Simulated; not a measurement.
Hf started on a Zn site in zincblende ZnS, 64 atoms, charge +2

All numbers come from an electronic-structure code (PAW, plane waves, no spin–orbit coupling) at the single k point (¼, ¼, ¼) without its symmetry partners. The atoms were relaxed with PBEsol in a fixed cell; other functionals are single points on those atoms unless said otherwise. The valence top and gap of the host come from its small cell on a dense mesh, with the band extrema sought between the mesh points, lined up by the mean potential, PBEsol gap 2.09 eV, HSE06 gap 3.46 eV, r²SCAN gap 2.79 eV. The charge correction uses an assumed dielectric constant of 8.3.

Relaxed structure:

```
CELL_PARAMETERS angstrom
10.71254 0.00000 0.00000
0.00000 10.71254 0.00000
0.00000 0.00000 10.71254
ATOMIC_POSITIONS crystal
Zn 0.00026 0.00041 0.00071
Zn 0.99985 0.00003 0.50051
Zn 0.99986 0.50022 0.00032
Zn 0.00043 0.50042 0.50071
Zn 0.50005 0.00003 0.00030
Zn 0.50027 0.00063 0.50072
Zn 0.50027 0.50041 0.00089
Zn 0.24933 0.24951 0.00095
Zn 0.24357 0.24376 0.49594
Zn 0.24923 0.75135 0.00059
Zn 0.24349 0.75744 0.50627
Zn 0.75119 0.24938 0.00060
Zn 0.75722 0.24371 0.50625
Zn 0.75121 0.75136 0.00069
Zn 0.75625 0.75642 0.49546
Zn 0.24932 0.00065 0.24979
Zn 0.24925 0.00032 0.75165
Zn 0.24362 0.49571 0.24408
Zn 0.24349 0.50601 0.75772
Zn 0.75120 0.00033 0.24970
Zn 0.75119 0.00040 0.75166
Zn 0.75723 0.50599 0.24397
Zn 0.75624 0.49520 0.75670
Zn 0.00048 0.24951 0.24977
Zn 0.00016 0.24939 0.75163
Zn 0.00014 0.75134 0.24967
Zn 0.00024 0.75136 0.75165
Zn 0.49549 0.24374 0.24402
Zn 0.50578 0.24373 0.75767
Zn 0.50582 0.75745 0.24394
Zn 0.49503 0.75640 0.75668
Hf 0.49778 0.49802 0.49825
S 0.12489 0.12505 0.12534
S 0.12405 0.12420 0.62620
S 0.12405 0.62592 0.12449
S 0.12406 0.62523 0.62551
S 0.62575 0.12420 0.12449
S 0.62508 0.12423 0.62553
S 0.62506 0.62524 0.12452
S 0.62697 0.62707 0.62742
S 0.37507 0.37524 0.12470
S 0.37048 0.37070 0.63109
S 0.37413 0.87586 0.12477
S 0.37519 0.87643 0.62557
S 0.87568 0.37432 0.12477
S 0.87625 0.37535 0.62556
S 0.87515 0.87530 0.12530
S 0.87523 0.87541 0.62632
S 0.37507 0.12438 0.37552
S 0.37414 0.12450 0.87615
S 0.37046 0.63083 0.37091
S 0.37521 0.62528 0.87671
S 0.87571 0.12450 0.37460
S 0.87515 0.12501 0.87559
S 0.87625 0.62527 0.37565
S 0.87526 0.62604 0.87570
S 0.12424 0.37524 0.37552
S 0.12432 0.37431 0.87614
S 0.12431 0.87585 0.37459
S 0.12484 0.87531 0.87560
S 0.63062 0.37069 0.37095
S 0.62511 0.37536 0.87670
S 0.62512 0.87643 0.37564
S 0.62585 0.87539 0.87569
```

Chemical potentials μ are those of reference phases of the elements at zero temperature by the same functional (the usual solids, diamond for C, grey Sn, and the molecules H2, N2, O2, F2, Cl2, Br2 and S8).

```
functional  E(defect) − E(host) − Σ nμ + q·E_VBM (eV)  monopole (eV)  alignment (eV)  formation energy at E_F = VBM (eV)  moment (μB)              wall time, shared host
    PBEsol                                      -3.16           0.92            0.20                               -2.04  0 (no spin)  8.1 s on NVIDIA GB300 (relaxation)
     HSE06                                      -4.43           0.92            0.25                               -3.26  0 (no spin)                34 s on NVIDIA GB300
    r²SCAN                                      -3.65           0.92            0.23                               -2.50  0 (no spin)                 6 s on NVIDIA GB300
```

Question: How does the monopole term follow by hand for this cubic cell?

Answer: q²·α·e²/(4πε₀)/(2εL) with the Madelung constant α = 2.837 and e²/4πε₀ = 14.40 eV·Å: 4 × 2.837 × 14.40 / (2 × 8.3 × 10.713) = 0.92 eV.

HSE06 one-electron levels near the gap (the ten most localised at most), from the host's valence top, not corrected for the charge's images:

```
level (eV)  spin  filling  atoms sharing it  element of the atom with most weight
     -0.06  both     2.00              44.2                                spread
     -0.06  both     2.00              44.2                                spread
      3.22  both     0.00               3.2                                    Hf
      3.22  both     0.00               3.2                                    Hf
```

r²SCAN one-electron levels near the gap (the ten most localised at most), from the host's valence top, not corrected for the charge's images:

| level (eV) | spin | filling | atoms sharing it | element of the atom with most weight |
| --- | --- | --- | --- | --- |
| -0.05 | both | 2.00 | 46.6 | spread |
| -0.05 | both | 2.00 | 46.6 | spread |
| 2.50 | both | 0.00 | 3.2 | Hf |
| 2.50 | both | 0.00 | 3.2 | Hf |

All elements are taken at their own reference at once; growth conditions shift these energies, within the limits that competing phases set.

One k point and a cell of this size can leave errors of several tenths of an eV in such numbers.
